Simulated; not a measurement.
Theory: DFT PBE, scalar-relativistic, plane waves, PAW. The screen uses 420 eV, coarse Γ-centred meshes (up to 0.6 Å⁻¹ on the start cell), Gaussian smearing of 0.2 eV, tolerances of 0.08 eV/Å and 0.8 GPa and 16 steps at most, with the symmetry of each start kept. No spin polarisation. Energies are free energies per atom, good to about 0.1 eV/atom between metallic cells, end volumes are rough, and groups of ends are read at 0.1 Å.

Two trial cells of Sr₂Pb₃WC₂, not yet relaxed:

Cell 1.

```xyz
8
Lattice="5.5561 0.0000 0.0000 -2.7781 4.8117 0.0000 0.0000 0.0000 8.0108" Properties=species:S:1:pos:R:3 pbc="T T T"
Sr    0.0000    3.2078    4.0054
Sr    2.7781    1.6039    4.0054
Pb    0.0000    3.2078    0.0000
Pb    2.7781    1.6039    0.0000
Pb    0.0000    0.0000    4.0054
W     0.0000    0.0000    0.0000
C     0.0000    0.0000    2.0561
C     0.0000    0.0000    5.9547
```

Cell 2.

```xyz
8
Lattice="5.0457 0.0000 0.0000 -2.5228 4.3697 0.0000 0.0000 0.0000 10.8559" Properties=species:S:1:pos:R:3 pbc="T T T"
Sr    0.0000    0.0000    2.5519
Sr    0.0000    0.0000    8.3040
Pb    0.0000    2.9131    1.9204
Pb    0.0000    2.9131    8.9355
Pb    2.5228    1.4566    5.4280
W     0.0000    0.0000    0.0000
C     0.0000    2.9131    0.0000
C     0.0000    2.9131    5.4280
```

Problem. Compare their energies before and after the relaxation.

Solution. As given, cell 1 is lower by 0.89 eV/atom. Relaxed, cell 2 is lower by 0.52 eV/atom, so the order turns round. Cell 1 goes from P6/mmm at 26.8 Å³/atom to P6/mmm at 30.5 Å³/atom and gains 0.17 eV/atom. Cell 2 goes from P-6m2 at 29.9 Å³/atom to P-6m2 at 24.1 Å³/atom and gains 1.58 eV/atom. The closest pair in cell 1 goes from Pb–C at 1.95 Å to W–C at 1.94 Å. The closest pair in cell 2 goes from Pb–C at 1.92 Å to Pb–C and W–C at 2.24 Å. At the end: counting Pb, Sr or W atoms around C (for each partner element, those within 1.25 times its shortest distance or 1.15 times the sum of covalent radii, where it is the nearest in units of that sum or under 1.3; a plus sign parts groups by distance over the sum of covalent radii; a slash parts the counts of unlike sites), cell 1 has C 1+1 and cell 2 has C 5/3+6. The lowest end among all the guesses of this search lies 0.24 eV/atom under the better of the two.

Spin–orbit coupling, which can matter for Pb and W, is left out.

Time and hardware: of two of the runs behind this (PBE cell relaxation; inputs of 8 atoms), the shorter took 35 s of wall time and the longer 2 min, on one thread of Intel Xeon 6975P-C (Granite Rapids). Launch command: `dft run input.yaml --threads 1 --pin off --max-ram 2560MiB --backend cpu --events-out ev --progress --plain --runs-dir out`. The hosts were shared with other jobs. The program was a development build.
